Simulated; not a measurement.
The calculation used an electronic-structure code, DFT PBE, scalar-relativistic, plane waves, PAW. Settings: cutoff 420 eV, Γ-centred meshes spaced at most about 0.3 Å⁻¹, and about 0.25 Å⁻¹ or finer for metals (2π included), Gaussian smearing. No spin polarisation.

Temperature and zero-point effects are left out.

Problem. Which of these relaxed structures of LuF is the lowest in energy?
1.

```xyz
2
Lattice="3.5843 0.0000 0.0000 -1.7922 3.1041 0.0000 0.0000 0.0000 4.2766" Properties=species:S:1:pos:R:3 pbc="T T T"
Lu    0.0000    0.0000    2.1383
F     0.0000    0.0000    0.0000
```

2.

```xyz
4
Lattice="1.8239 1.0530 6.3871 -1.8239 1.0530 6.3871 0.0000 -2.1060 6.3871" Properties=species:S:1:pos:R:3 pbc="T T T"
Lu    0.0000    0.0000    4.5518
Lu    0.0000    0.0000   14.6096
F     0.0000    0.0000   12.0377
F     0.0000    0.0000    7.1237
```

Solution. 2. The other, cell 1, lies 32 meV/atom higher. Forms: cell 2 R-3m; cell 1 P6/mmm. Counting F atoms around Lu (those within 1.25 times the shortest such distance or 1.15 times the sum of covalent radii, 1.27 where that leaves under three): cell 2 has Lu 4; cell 1 has Lu 2. Both come from invented guesses. The lowest form computed isn't among them: it has space group Pmmn (No. 59), 18.4 Å³/atom and lies 90 meV/atom below the best shown.

Cells relaxed within their symmetry can be saddle points. Some types were kept out of the candidates beforehand, so the set may lack a known form.
